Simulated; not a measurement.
The cell below belongs to a search over invented structures; it isn't taken from experiment.

Input and command of a plane-wave DFT calculation:

```yaml
crystal:
  lattice:
    - [4.0946293108, 0.0, 0.0]
    - [0.0, 4.0946293108, 0.0]
    - [0.0, 0.0, 7.3734465722]
  atoms:
    - { symbol: Si, position: [0.5, 0.0, 0.2690662949] }
    - { symbol: Si, position: [0.0, 0.5, 0.7309337051] }
    - { symbol: Sn, position: [0.0, 0.0, 0.0] }
    - { symbol: Sn, position: [0.5, 0.0, 0.6528609738] }
    - { symbol: Sn, position: [0.0, 0.5, 0.3471390262] }
basis:
  ecutwfc: 420
kpoints:
  mp_grid: { grid: [8, 8, 4] }
hamiltonian:
  xc: pbe
scf:
  occupations: { method: gaussian, width: 0.1 }
output:
  forces: true
  stress: true
  eigenvalues: true
relax:
  adjacent_minimum: "off"
  f_tol: 0.01
  max_steps: 80
  cell: { stress_tol: 0.05 }
```

```bash
dft run input.yaml --threads 1 --pin off --max-ram 2560MiB --backend cpu --events-out ev --progress --plain --runs-dir out
```

Processor: Intel(R) Xeon(R) Platinum 8488C (Sapphire Rapids), 1 thread, on a host shared with other jobs.

Q: How long does it run, and how much memory does it take?

A: About 68 s, peak memory 0.49 GiB. It solves 30 bands at 45 k points (after reduction by symmetry) with about 2425 plane waves (on the last cell), in 35 SCF iterations over 6 ionic steps.
